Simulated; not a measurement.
Level of theory: DFT PBE, scalar-relativistic, plane waves, PAW. Settings: cutoff 420 eV, Γ-centred meshes spaced at most about 0.3 Å⁻¹, and about 0.25 Å⁻¹ or finer for metals (2π included), Gaussian smearing. No spin polarisation in the final relaxations.

All energies are static (0 K, no zero-point motion).

Two relaxed structures of Al2VN3:

A. Space group P-3m1 (No. 164), trigonal, a = 2.858 Å, c = 7.228 Å. Al has 6 N at 2.01–2.03 Å, 9 Al at 2.86–2.88 Å and 3 V at 2.94 Å; V has 6 N at 2.10 Å, 6 V at 2.86 Å and 6 Al at 2.94 Å; around N on a site of symmetry 3m lie 3 Al at 2.01 Å and 3 V at 2.10 Å; around N on a site of symmetry -3m lie 6 Al at 2.03 Å.

B. Space group P-6m2 (No. 187), hexagonal, a = 2.809 Å, c = 7.767 Å. Al has 6 N at 2.07 Å, 1 Al at 2.58 Å and 1 V at 2.59 Å; around V lie 6 N at 2.09 Å, 2 Al at 2.59 Å and 6 V at 2.81 Å; around N on a site of symmetry 3m lie 3 Al at 2.07 Å and 3 V at 2.09 Å; N on a site of symmetry -6m2 is surrounded by 6 Al at 2.07 Å.

Question: Which form is favoured at zero pressure, and by what margin per atom?

Answer: A is lower, by 0.32 eV/atom. A has Al and V ordered on rock salt sites, space group P-3m1 (No. 164), 8.5 Å³/atom and no gap on its mesh; B has Al and V ordered on tungsten carbide sites, space group P-6m2 (No. 187), 8.8 Å³/atom and a gap of 0.13 eV. The denser one is the lower, and pressure would at first widen the difference. Both come from invented guesses. A third cell relaxed alike, in R3m, lies 63 meV/atom below the lower of the two; the P-6m2 cell fell into it when its atoms were moved at random.

Kohn–Sham gaps at this level usually fall short of measured ones. Trial moments died out on the coarse mesh in P-3m1 and P-6m2; another magnetic start might hold. Cells relaxed within their symmetry can be saddle points; a later kick test found a lower structure for Al2VN3 P-3m1 and Al2VN3 P-6m2.

Wall-clock times with 6 atoms in the input, where recorded: PBE single point (2 runs), 7.7 to 12 s each; PBE cell relaxation (3 runs), 42 to 73 s each. They ran on one thread of Intel Xeon Platinum 8259CL (Skylake/Cascade Lake). Launch command: `dft run input.yaml --threads 1 --pin off --max-ram 2560MiB --backend cpu --events-out ev --progress --plain --runs-dir out`. The times give a sense of scale, and aren't a controlled comparison. The hosts were shared, and the program was a development build.
